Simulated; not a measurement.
The cell below belongs to a search over invented structures; it isn't taken from experiment.

Input and command of a plane-wave DFT calculation:

```yaml
crystal:
  lattice:
    - [-2.0699955637, 2.0699955637, 8.9662854827]
    - [2.0699955637, -2.0699955637, 8.9662854827]
    - [2.0699955637, 2.0699955637, -8.9662854827]
  atoms:
    - { symbol: Ga, position: [0.6599999825, 0.6599999825, 0.0] }
    - { symbol: Ga, position: [0.3400000175, 0.3400000175, 0.0] }
    - { symbol: B, position: [0.0, 0.0, 0.0] }
    - { symbol: Sb, position: [0.75, 0.25, 0.5] }
    - { symbol: Sb, position: [0.4310776813, 0.9310776813, 0.5] }
    - { symbol: Sb, position: [0.0689223187, 0.5689223187, 0.5] }
basis:
  ecutwfc: 420
kpoints:
  mp_grid: { grid: [12, 12, 12] }
hamiltonian:
  xc: pbe
scf:
  occupations: { method: gaussian, width: 0.1 }
output:
  forces: true
  stress: true
  eigenvalues: true
relax:
  adjacent_minimum: "off"
  f_tol: 0.01
  max_steps: 80
  cell: { stress_tol: 0.05 }
```

```bash
dft run input.yaml --threads 1 --pin off --max-ram 2560MiB --backend cpu --events-out ev --progress --plain --runs-dir out
```

Processor: Arm Neoverse V2, 1 thread, on a host shared with other jobs.

Question: How long does it run, and how much memory does it take?

Answer: About 7.3 min, peak memory 0.99 GiB. It solves 45 bands at 163 k points (after reduction by symmetry) with about 3011 plane waves (on the last cell), in 29 SCF iterations over 4 ionic steps.
